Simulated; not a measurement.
# CsH: from a guess to a relaxed structure

The calculation used DFT PBE, scalar-relativistic, plane waves, PAW. Cutoff 420 eV, Gaussian smearing, Γ-centred meshes. Cell and atoms relax on a converged mesh. The steps can't lower the symmetry of their start. No spin polarisation.

A trial structure of CsH was built thus: close-packed metal layers stacked ABAC, with sites between them filled layer by layer (P6_3mc, No. 186) (elements of the layers in order: Cs Cs Cs Cs). Lengths were set from tabulated atomic sizes, so they are only a guess.

```yaml
crystal:
  lattice:
    - [4.99150, 0.00000, 0.00000]
    - [-2.49575, 4.32277, 0.00000]
    - [0.00000, 0.00000, 16.42517]
  atoms:
    - { symbol: Cs, position: [0.00000, 0.00000, 0.00000] }
    - { symbol: Cs, position: [0.33333, 0.66667, 0.25000] }
    - { symbol: Cs, position: [0.00000, 0.00000, 0.50000] }
    - { symbol: Cs, position: [0.66667, 0.33333, 0.75000] }
    - { symbol: H, position: [0.00000, 0.00000, 0.18657] }
    - { symbol: H, position: [0.33333, 0.66667, 0.43657] }
    - { symbol: H, position: [0.00000, 0.00000, 0.68657] }
    - { symbol: H, position: [0.66667, 0.33333, 0.93657] }
```

The zero of energy is the elements' standard structures at the same level (H₂ as a molecule); no fitted shifts are applied.

Question: Where does the relaxation end?

Answer: The symmetry stays P6_3mc (No. 186). The volume per atom shrinks by 3.5 %, from 44.3 to 42.8 Å³. The shortest distance goes from 3.06 Å (Cs–H) to 3.01 Å (Cs–H). Conventional cell: a = 4.995 Å, c = 15.835 Å. Cs on its first site has 4 H at 3.03–3.05 Å; Cs on its second site has 4 H at 3.01–3.03 Å; H on its first site is surrounded by 4 Cs at 3.03–3.05 Å; around H on its second site lie 4 Cs at 3.01–3.03 Å.

```xyz
8
Lattice="4.9949 0.0000 0.0000 -2.4975 4.3257 0.0000 0.0000 0.0000 15.8347" Properties=species:S:1:pos:R:3 pbc="T T T"
Cs    0.0000    0.0000   15.7877
Cs    0.0000    2.8838    3.9284
Cs    0.0000    0.0000    7.8703
Cs    2.4975    1.4419   11.8458
H     0.0000    0.0000    3.0027
H     0.0000    2.8838    6.9418
H     0.0000    0.0000   10.9201
H     2.4975    1.4419   14.8592
```

Question: Give its energy and gap.

Answer: The energy over the elements is −0.110 eV/atom and the gap on the 6×6×2 mesh of the 8-atom cell is 3.08 eV.

It lies below the elements, which doesn't yet make it stable against other compounds or structures.

The last run used Gaussian smearing of 0.02 eV. Kohn–Sham gaps at this level usually fall short of measured ones. With hydrogen, zero-point motion can shift formation energies by some tens of meV/atom. A later test with randomly moved atoms came back to the same energy, though modes that don't fit the test's cell weren't probed.

Wall time of the runs with 8 atoms in the input, where recorded: PBE single point, 10 s; PBE cell relaxation, 2.5 min. They ran on one thread of Arm Neoverse N1. Launch command: `dft run input.yaml --threads 1 --pin off --max-ram 2560MiB --backend cpu --events-out ev --progress --plain --runs-dir out`. This isn't a like-for-like benchmark. The hosts were shared with other jobs. The program was a development build.
